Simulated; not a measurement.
# Notes on Li2S

```xyz
3
Lattice="0.0000 2.9192 2.9192 2.9192 0.0000 2.9192 2.9192 2.9192 0.0000" Properties=species:S:1:pos:R:3 pbc="T T T"
Li    1.4596    1.4596    1.4596
Li    4.3788    4.3788    4.3788
S     0.0000    0.0000    0.0000
```

Method: PBE, no spin polarisation; PAW, plane waves to 420 eV, 8×8×8 Γ-centred mesh, fermi-dirac occupations (width 0.1 eV), atoms fixed.

- Stress: The pressure is -2.5 GPa (compression positive), so with the atoms held at these fractions the cell would first shrink.
- Electronic structure: The gap is 3.43 eV, indirect (the least direct gap found is 3.91 eV).
- Formation energy: -1.35 eV an atom against the elements' usual phases (free molecules for gases, crystals otherwise, with no correction for O₂ or N₂), so it is bound against them; other compounds may still compete. Relaxing would lower it.
- Charges: Bader charges in e: Li +0.87, S -1.74. In the mean Li gives up most and S takes most.
- Contacts: Li–S at 2.53 Å: least valence density 0.11 e/Å³ and ELF 0.04 there, a closed-shell (ionic or weak) contact. Li–Li at 2.92 Å: least valence density 0.05 e/Å³ and ELF 0.03 there, a closed-shell (ionic or weak) contact. These are pseudo-fields; inside the PAW spheres they differ from the all-electron ones.

Origin: a known structure type with other elements, at an estimated volume, so it need not be a known compound.

Timing: the run behind this (3 atoms in its input) took 14 s (wall time) on one thread (processor not recorded). The program was a development build.
